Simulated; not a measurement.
# An O vacancy in cubic perovskite SrTiO3, 39 atoms, charge +2

All numbers come from an electronic-structure code (PAW, plane waves, no spin–orbit coupling) at the single k point (¼, ¼, ¼) without its symmetry partners. The atoms were relaxed with PBEsol in a fixed cell; other functionals are single points on those atoms unless said otherwise. The valence top and gap of the host come from its small cell on a dense mesh, with the band extrema sought between the mesh points, lined up by the mean potential, PBEsol gap 1.85 eV, HSE06 (atoms relaxed with HSE06) gap 3.37 eV. The charge correction uses an assumed dielectric constant of 300.

Relaxed structure:

```
CELL_PARAMETERS angstrom
7.78282 0.00000 0.00000
0.00000 7.78282 0.00000
0.00000 0.00000 7.78282
ATOMIC_POSITIONS crystal
Sr 0.98846 0.98992 0.99795
Sr 0.99035 0.99140 0.49682
Sr 0.98878 0.50718 0.99769
Sr 0.98890 0.50747 0.49822
Sr 0.50547 0.98949 0.99788
Sr 0.50646 0.98999 0.49846
Sr 0.50684 0.50767 0.99727
Sr 0.50733 0.50846 0.49957
Ti 0.24632 0.24768 0.23375
Ti 0.24757 0.24890 0.76663
Ti 0.24680 0.74473 0.25018
Ti 0.24694 0.74845 0.74235
Ti 0.74342 0.24784 0.24985
Ti 0.74737 0.24790 0.74208
Ti 0.74636 0.74740 0.24749
Ti 0.74724 0.74814 0.74839
O 0.24914 0.25157 0.00040
O 0.25198 0.74979 0.00159
O 0.25139 0.75265 0.50099
O 0.74946 0.25298 0.00178
O 0.75071 0.25295 0.50111
O 0.75082 0.75234 0.00068
O 0.75144 0.75243 0.50099
O 0.00924 0.25377 0.27146
O 0.00672 0.25138 0.73298
O 0.00234 0.75341 0.24903
O 0.00149 0.75241 0.75340
O 0.49550 0.25474 0.26924
O 0.49302 0.25244 0.73170
O 0.50143 0.75247 0.24953
O 0.50049 0.75148 0.75257
O 0.25413 0.01019 0.27022
O 0.25118 0.00804 0.73355
O 0.25283 0.49643 0.27009
O 0.24994 0.49435 0.73092
O 0.75154 0.00339 0.24932
O 0.75020 0.00282 0.75312
O 0.75256 0.50251 0.24940
O 0.75109 0.50178 0.75303
```

Chemical potentials μ are those of reference phases of the elements at zero temperature by the same functional (the usual solids, diamond for C, grey Sn, and the molecules H2, N2, O2, F2, Cl2, Br2 and S8).

```csv
functional,E(defect) − E(host) − Σ nμ + q·E_VBM (eV),monopole (eV),alignment (eV),formation energy at E_F = VBM (eV),moment (μB),"wall time, shared host"
PBEsol,1.31,0.03,-0.77,0.57,0 (no spin),5.3 s on NVIDIA GB200 (relaxation)
```

(1) Estimate the formation energy and moment that HSE06 (atoms relaxed with HSE06) gives on these atoms.

(2) How does the monopole term follow by hand for this cubic cell?

HSE06 (atoms relaxed with HSE06) one-electron levels near the gap (the ten most localised at most), from the host's valence top, not corrected for the charge's images:

```
level (eV)  spin  filling  atoms sharing it  element of the atom with most weight
     -0.20  both     2.00              14.1                                spread
     -0.19  both     2.00              21.4                                spread
     -0.08  both     2.00              16.2                                spread
     -0.04  both     2.00              20.8                                spread
```

All elements are taken at their own reference at once; growth conditions shift these energies, within the limits that competing phases set.

The ideal cubic host may itself distort, and that gain is in these energies.

One k point and a cell of this size can leave errors of several tenths of an eV in such numbers.

## Answers

(1) -1.29 eV at E_F = VBM (-0.59 eV before the monopole term 0.03 eV and the alignment -0.73 eV), moment 0 (no spin).

(2) q²·α·e²/(4πε₀)/(2εL) with the Madelung constant α = 2.837 and e²/4πε₀ = 14.40 eV·Å: 4 × 2.837 × 14.40 / (2 × 300 × 7.783) = 0.03 eV.

With the Fermi level at the valence top, the doubly charged oxygen vacancy costs 0.57 eV in PBEsol but comes out at -1.29 eV in HSE06, probably in large part because the hybrid lowers the O 2p valence top, where the two released electrons are placed. The negative value suggests that vacancies would compensate holes in strongly p-type material, even against molecular oxygen; more reducing conditions favour them further. This tendency weakens as the Fermi level rises.

The relaxation is electrostatic in character: the two Ti ions facing the empty site move away from it, while nearby oxygens shift towards it, as expected around a centre of effective positive charge. Formally, removing both vacancy electrons leaves Ti⁴⁺ with an empty d shell. The listed levels are spread over many atoms and lie close to the valence edge, so they offer no evidence of a vacancy-bound state. Whether the neutral or singly charged vacancy traps electrons on neighbouring Ti 3d orbitals remains open.
